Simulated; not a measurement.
The calculation used DFT PBE, scalar-relativistic, plane waves, PAW. Settings: cutoff 420 eV, Γ-centred meshes spaced at most about 0.3 Å⁻¹, and about 0.25 Å⁻¹ or finer for metals (2π included), Gaussian smearing. No spin polarisation.

All energies are static (0 K, no zero-point motion).

Compare these two cells of Ta3F2, each relaxed at this level.

1.

```
Ta F
1.0
     2.45178   -1.50138    0.00000
     2.45178    1.50138    0.00000
    -0.92961    0.00000   11.89087
Ta F
3 2
Direct
  0.12320 0.12320 0.01449
  0.59585 0.59585 0.81886
  0.86615 0.86615 0.48954
  0.90197 0.90197 0.68620
  0.18183 0.18183 0.36592
```

2.

```
Ta F
1.0
    -1.62036    1.62036    9.62843
     1.62036   -1.62036    9.62843
     1.62036    1.62036   -9.62843
Ta F
3 2
Direct
  0.41292 0.41292 0.00000
  0.58708 0.58708 0.00000
  0.00000 0.00000 0.00000
  0.31579 0.31579 0.00000
  0.68421 0.68421 0.00000
```

Problem. Which is lower in energy, and by how much?

Solution. Cell 2 is lower, by 0.38 eV/atom. Cell 1 has space group Cm (No. 8), 17.5 Å³/atom and no gap on its mesh; cell 2 has space group I4/mmm (No. 139), 20.2 Å³/atom and no gap. Counting F atoms around Ta (those within 1.25 times the shortest such distance or 1.15 times the sum of covalent radii, 1.27 where that leaves under three; the shortest distance is added where it exceeds 1.18 times the sum of covalent radii; a slash parts the counts of unlike sites), cell 1 has Ta 3/4/4 from 4.0 Å and cell 2 has Ta 1/8 from 4.2 Å. In cell 1, Ta on its first site is surrounded by 8 Ta at 2.77–3.00 Å and 2 Ta at 3.35–3.41 Å; around Ta on its second site lie 3 F at 2.26–2.33 Å, 8 Ta at 2.77–3.00 Å and 2 Ta at 3.35–3.41 Å; F on its first site has 4 Ta at 2.26–2.34 Å; 2 more sites not described. In cell 2, Ta on a site of symmetry 4mm has 1 F at 1.87 Å and 4 Ta at 2.84 Å; Ta on a site of symmetry 4/mmm is surrounded by 8 Ta at 2.84 Å and 4 Ta at 3.24 Å; F has 1 Ta at 1.87 Å. Both come from invented guesses. The lowest form computed isn't among them: it has space group P-1 (No. 2), 16.5 Å³/atom and lies 202 meV/atom below the best shown.

These runs have no spin–orbit coupling, which can matter for Ta. In Cm, I4/mmm an odd number of electrons in the primitive cell allows no gap without spin; a larger cell or a magnetic state could open one. A magnetic state wasn't ruled out in cells without spin, among them Cm, I4/mmm. Cells relaxed within their symmetry can be saddle points. Some candidate types were left out of the draw beforehand, so a known form may be missing.
